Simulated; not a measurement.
Theory: DFT PBE, scalar-relativistic, plane waves, PAW. All cells share a 420 eV cutoff and Γ-centred k meshes spaced at most about 0.3 Å⁻¹ (about 0.25 or finer for metals, 2π included). No spin polarisation.

These are static total energies at zero pressure.

Two forms of La₂F₃ were relaxed alike.

1.

```xyz
5
Lattice="4.9328 0.0000 0.0000 -2.4664 4.2719 0.0000 0.0000 0.0000 6.6421" Properties=species:S:1:pos:R:3 pbc="T T T"
La    0.0000    2.8480    1.6108
La    2.4664    1.4240    5.0313
F     0.8175    1.4159    0.0000
F     3.2979    0.0000    0.0000
F    -1.6489    2.8560    0.0000
```

2.

```xyz
5
Lattice="-1.7005 1.7005 7.2396 1.7005 -1.7005 7.2396 1.7005 1.7005 -7.2396" Properties=species:S:1:pos:R:3 pbc="T T T"
La    0.0000    0.0000   12.7753
La    0.0000    0.0000    1.7039
F     0.0000    0.0000    7.2396
F     0.0000    0.0000    4.4473
F     0.0000    0.0000   10.0319
```

Question: Which would you expect to be lower, and how large is the difference?

Answer: Cell 1 is lower, by 145 meV/atom. Cell 1 has space group P321 (No. 150), 28.0 Å³/atom and no gap on its mesh; cell 2 has space group I4/mmm (No. 139), 16.7 Å³/atom and no gap. Counting F atoms around La (those within 1.25 times the shortest such distance or 1.15 times the sum of covalent radii, 1.27 where that leaves under three), cell 1 has La 3 and cell 2 has La 9. The lower one is the more open, so pressure narrows the difference. Both come from invented guesses. The lowest form computed isn't among them: it has the La2O3 (A sesquioxide) type, space group P-3m1 (No. 164), 17.7 Å³/atom and lies 89 meV/atom below the best shown.

In P321, I4/mmm an odd number of electrons in the primitive cell allows no gap without spin; a larger cell or a magnetic state could open one. A magnetic state wasn't ruled out in cells without spin, among them P321, I4/mmm. Cells relaxed within their symmetry can be saddle points. Some candidate types were left out of the draw beforehand, so a known form may be missing.
